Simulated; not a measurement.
## BaPb: from a trial structure to a relaxed crystal

Level of theory: DFT PBE, scalar-relativistic, plane waves, PAW. Cutoff 420 eV, Γ-centred k mesh, Gaussian smearing, no spin polarisation in the final step.

The start is a random cell of BaPb with space group C2/m (No. 12), drawn with lower limits on the distances.

```
Ba Pb
1.0
     3.43762   -3.74554    0.00000
     3.43762    3.74554    0.00000
    -0.68055    0.00000    8.10850
Ba Pb
2 2
Cartesian
  1.0991 0.0000 2.7028
  5.0956 0.0000 5.4057
  4.3566 0.0000 2.7028
  1.8380 0.0000 5.4057
```

Cell and atoms relax at zero pressure; the relaxation can't lower the symmetry of the start. After a coarse first stage the cell is made exact in the group found at 0.06 Å.

Energies over the elements count from the elements' standard structures at the same level, with no empirical corrections.

(1) What does it relax into?

(2) What are its volume, energy, density and gap?

## Answers

(1) It keeps C2/m (No. 12). Conventional cell: a = 7.278 Å, b = 7.178 Å, c = 7.161 Å, β = 108.9°. Ba has 6 Pb at 3.64–3.72 Å and 1 Ba at 4.07 Å (next Ba at 4.49 Å); Pb has 1 Pb at 2.98 Å and 6 Ba at 3.64–3.72 Å.

Space group C2/m (No. 12). a = 7.278 Å, b = 7.178 Å, c = 7.161 Å, α = 90.00°, β = 108.89°, γ = 90.00°
```csv
atom,site,symmetry,x,y,z
Ba,4i,m,0.7024,0.5000,0.7733
Pb,4i,m,0.1697,0.5000,0.6847
```

(2) The volume per atom is 44.24 Å³ and the density is 6.47 g/cm³. The energy over the elements is -0.42 eV/atom and the gap on the 10×10×8 mesh is 0 eV (a metal).

The final run used a 10×10×8 mesh on its 4-atom cell and 0.10 eV smearing. The k mesh leaves about 4 meV/atom of noise in metals. Spin–orbit coupling is left out. A structure relaxed within its symmetry needn't be a true minimum.

Cost: 3 runs of about 2.1 core-minutes in all, on AMD EPYC 9R45 (Zen 5) (shared hosts).